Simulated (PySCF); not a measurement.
CNH5, in a box:

```
CELL_PARAMETERS angstrom
12.00000 0.00000 0.00000
0.00000 11.00000 0.00000
0.00000 0.00000 12.00000
ATOMIC_POSITIONS crystal
C 0.44706 0.48455 0.48661
N 0.55755 0.53350 0.52201
H 0.40009 0.42590 0.54974
H 0.46408 0.43707 0.40584
H 0.39572 0.55997 0.47454
H 0.60574 0.46261 0.53931
H 0.54562 0.58359 0.59544
```

The cell isn't the ideal one: atoms moved at random, drawn with an rms of 0.05 Å.

Base run:

| Quantity | Value |
| --- | --- |
| Program | PySCF 2.14.0 |
| Functional | TASK |
| Potentials or basis | cc-pvdz (all-electron) |
| k mesh | 1 × 1 × 1 |
| Occupations | fixed |
| Spin | no spin polarisation |

Its results: gap between the frontier levels 8.59 eV.

Q: The run is repeated on the same cell with these changes: functional from TASK to LC-wPBE. What comes out?

A: Gap between the frontier levels 13.84 eV.

LC-wPBE gives the wider gap, since exact exchange removes part of the self-interaction.

Caveats: this is a molecule in a periodic box at the Γ point, so its band gap is the HOMO-LUMO gap; the basis of atomic orbitals isn't converged, which shifts pressures, moduli and gaps.

Of two timed runs behind this (inputs of 7 atoms), the shorter took 7.3 s of wall time and the longer 57 s, on 2 threads of Intel Xeon at 2.7 GHz. The hosts were shared with other jobs.
